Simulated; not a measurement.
Method: DFT PBE, scalar-relativistic, plane waves, PAW. All cells share a 420 eV cutoff and Γ-centred k meshes spaced at most about 0.3 Å⁻¹ (about 0.25 or finer for metals, 2π included). Spin is collinear.

These are static total energies at zero pressure.

Compare these two cells of CsLiCr₂Te₂S₃, each relaxed at this level.

A. (parallel moments up to 2.7 μB)

```yaml
crystal:
  lattice:
    - [3.60358, 0.00000, 0.00000]
    - [-1.80179, 3.12079, 0.00000]
    - [0.00000, 0.00000, 19.06651]
  atoms:
    - { symbol: Cs, position: [0.00000, 0.00000, 0.37399] }
    - { symbol: Li, position: [0.66667, 0.33333, 0.01607] }
    - { symbol: Cr, position: [0.00000, 0.00000, 0.86637] }
    - { symbol: Cr, position: [0.33333, 0.66667, 0.16833] }
    - { symbol: Te, position: [0.33333, 0.66667, 0.53891] }
    - { symbol: Te, position: [0.66667, 0.33333, 0.77275] }
    - { symbol: S, position: [0.00000, 0.00000, 0.10030] }
    - { symbol: S, position: [0.33333, 0.66667, 0.92919] }
    - { symbol: S, position: [0.66667, 0.33333, 0.23408] }
```

B. (parallel moments up to 2.1 μB, with smaller opposite ones on Te)

```yaml
crystal:
  lattice:
    - [3.31929, 1.91639, 6.87982]
    - [-3.31929, 1.91639, 6.87982]
    - [0.00000, -3.83279, 6.87982]
  atoms:
    - { symbol: Cs, position: [0.00000, 0.00000, 0.00000] }
    - { symbol: Li, position: [0.50000, 0.50000, 0.50000] }
    - { symbol: Cr, position: [0.79848, 0.79848, 0.79848] }
    - { symbol: Cr, position: [0.20152, 0.20152, 0.20152] }
    - { symbol: Te, position: [0.67990, 0.67990, 0.67990] }
    - { symbol: Te, position: [0.32010, 0.32010, 0.32010] }
    - { symbol: S, position: [0.13626, 0.86374, 0.50000] }
    - { symbol: S, position: [0.50000, 0.13626, 0.86374] }
    - { symbol: S, position: [0.86374, 0.50000, 0.13626] }
```

Problem. Which form is favoured at zero pressure, and by what margin per atom?

Solution. A is lower, by 61 meV/atom. A has space group P3m1 (No. 156), 23.8 Å³/atom and no gap on its mesh; B has space group R32 (No. 155), 29.2 Å³/atom and no gap. Counting S or Te atoms around Cr, Cs and Li (for each partner element, those within 1.25 times its shortest distance or 1.15 times the sum of covalent radii, where it is the nearest in units of that sum or under 1.3; a plus sign parts groups by distance over the sum of covalent radii), A has Cs 6, Li 6, Cr 6 and B has Cs 6+6, Li 3, Cr 4. In A, around Cs lie 3 S at 3.38 Å, 6 Cs at 3.60 Å and 3 Te at 3.77 Å; Li is surrounded by 6 S at 2.63–2.66 Å; Cr on its first site is surrounded by 3 S at 2.40 Å and 3 Te at 2.74 Å; Te on its first site is surrounded by 6 Te at 3.60 Å and 3 Cs at 3.77 Å; S on its first site is surrounded by 3 Cr at 2.45 Å and 3 Li at 2.63 Å; 4 more sites not described. In B, Cs is surrounded by 6 Te at 3.84 Å, 6 S at 4.04 Å and 2 Cr at 4.16 Å; around Li lie 3 S at 2.41 Å; Cr has 3 S at 2.24 Å, 1 Te at 2.45 Å, 3 Li at 3.90 Å, 3 Cr at 4.09 Å and 1 Cs at 4.16 Å; Te is surrounded by 1 Cr at 2.45 Å, 1 Li at 3.71 Å, 3 S at 3.81 Å and 3 Cs at 3.84 Å; S is surrounded by 2 Cr at 2.24 Å, 1 Li at 2.41 Å, 4 S at 3.67 Å, 2 Te at 3.81 Å and 2 Cs at 4.04 Å. Both come from invented guesses. The lowest form computed isn't among them: it has space group P1 (No. 1), 24.1 Å³/atom and lies 17 meV/atom below the best shown.

No dispersion correction is applied, so the spacing and binding between layers, chains or molecules are poorly described (P3m1), and this can change margins and order among such cells. Spin–orbit coupling, which can matter for Te, is left out. No Hubbard U is applied to the 3d shell of Cr. The magnetic state reached may not be the lowest. Cells relaxed within their symmetry can be saddle points. Some types were kept out of the candidates beforehand, so the set may lack a known form.
